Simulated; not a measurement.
## Calculated ¹⁷O NMR of the central transition for Cd5B3ClO9

Cell: a structure deposited in the COD, its atoms then relaxed with PBE in this cell.

Space group Cm (No. 8); a = 8.1720, b = 16.0610, c = 3.4741 Å, β = 99.29°.

```
site  Wyckoff  site symmetry       x       y       z
 Cd1       4b              1  0.1377  0.8719  0.4336
 Cd3       4b              1  0.5128  0.1758  0.0877
 Cd5       2a              m  0.7128  0.0000  0.6899
  B6       2a              m  0.3789  0.0000  0.0262
  B7       4b              1  0.3295  0.6984  0.6630
  Cl       2a              m  0.9508  0.0000  0.2884
 O10       4b              1  0.3002  0.9238  0.9805
 O12       2a              m  0.5498  0.0000  0.1257
 O13       4b              1  0.6914  0.1467  0.6534
 O15       4b              1  0.4837  0.3197  0.8747
 O17       4b              1  0.3172  0.7707  0.4448
```

One atom of each set is listed; the run and its k-mesh use a cell of 18 atoms with edges of 9.01, 9.01, 3.47 Å.

Level of theory: DFT, r2SCAN, plane waves and PAW, scalar-relativistic, 500 eV cutoff, Γ-centred 4×4×7 k-points, Fermi–Dirac smearing 0.02 eV.

¹⁷O has I = 5/2 and Q = -25.58 mb (Pyykkö 2018); at 28.2 T its Larmor frequency is ν₀ = 162.8 MHz. Only the quadrupole interaction is simulated: positions count from each site's isotropic chemical shift, and J coupling is left out, as are shift anisotropy and dipolar coupling, which fast spinning averages.

**Question.** What does the ¹⁷O spectrum (fast magic-angle spinning) show for each site?

**Answer.** 

```tsv
site	first shell	C_Q (MHz)	η	P_Q (MHz)	δ_QIS (ppm)	breadth (kHz)
O10	1 B at 1.38 Å, 3 Cd at 2.29–2.37 Å	3.18	0.74	3.46	-2.70	1.01
O12	1 B at 1.38 Å, 2 Cd at 2.17–2.18 Å; also 2 Cd at 2.84 Å	5.07	0.29	5.14	-5.99	2.23
O13	1 B at 1.40 Å, 3 Cd at 2.30–2.36 Å	2.88	0.97	3.30	-2.47	0.884
O15	1 B at 1.38 Å, 3 Cd at 2.29–2.43 Å	4.55	0.42	4.68	-4.95	1.87
O17	1 B at 1.38 Å, 2 Cd at 2.19–2.34 Å; also 2 Cd at 2.67–3.01 Å	3.30	0.88	3.70	-3.10	1.13
```

δ_QIS = −(ν_Q²/30ν₀²)[I(I+1) − 3/4](1 + η²/3) × 10⁶ ppm with ν_Q = 3|C_Q|/[2I(2I−1)]; it falls as 1/B₀² in ppm, and the breadth as 1/B₀ in kHz.

At O12 V_zz stands upright on the plane through its three neighbours (within 1°).

Without spin–orbit coupling (the program notes it for Cd) the gradients can shift by some per cent, and by up to a factor of two, as the program warns.

Time and hardware: the run behind this (18 atoms in its input) needed 3.7 min on one thread of Intel Xeon Platinum 8375C (Ice Lake). Command: `dft run input.yaml --threads 1 --pin off --max-ram 3072MiB --backend cpu --events-out ev --progress --plain --runs-dir out`. The host was shared, so the time is rough. The program was a development build.
